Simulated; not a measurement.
# Two states of GdSe

```yaml
crystal:
  lattice:
    - [0.00187, 2.85664, 2.87911]
    - [2.86901, 0.00188, 2.87911]
    - [2.86303, 2.85066, 0.00786]
  atoms:
    - { symbol: Gd, position: [0.41668, 0.48074, 0.57403] }
    - { symbol: Se, position: [0.01809, 0.97367, 0.03092] }
```

Level: PBE, with U_eff = 6.74 eV on Gd f (all-electron-ortho-atomic projectors); 420 eV; 5×5×6 (shifted by 0, 0.5, 0.5 steps) mesh; fermi-dirac occupations (width 0.0902 eV); the program, fixed geometry.

State A: Gd1 up (collinear spin). State B: no moments (no spin polarisation).

**Question.** Compare the two self-consistent states.

**Answer.** State A is lower by 3860.1 meV an atom at zero smearing; in free energy at this smearing B lies +3867.6 meV an atom from A.

```
state  free energy (meV/atom)  largest moment in a small sphere (μB)  net moment (μB/cell)  gap on mesh (eV)  pressure (GPa)  largest force (eV/Å)
    A                     0.0                                   7.04                  7.31             metal            10.0                  2.54
    B                  3867.6                                   0.00                  0.00              1.08            17.6                  2.16
```

Origin: a cell with some sites substituted, so it need not be a known compound. Caveats: the k mesh is coarse if the cell is a metal; atoms or cell far from equilibrium; open f shell without moments; an odd or shifted mesh can miss the band edges, so this level's true gap may be smaller.

Run times: of two timed runs behind this (inputs of 2 atoms), the shorter took 31 s of wall time and the longer 83 s, on one thread (processor not recorded). The program was a development build.
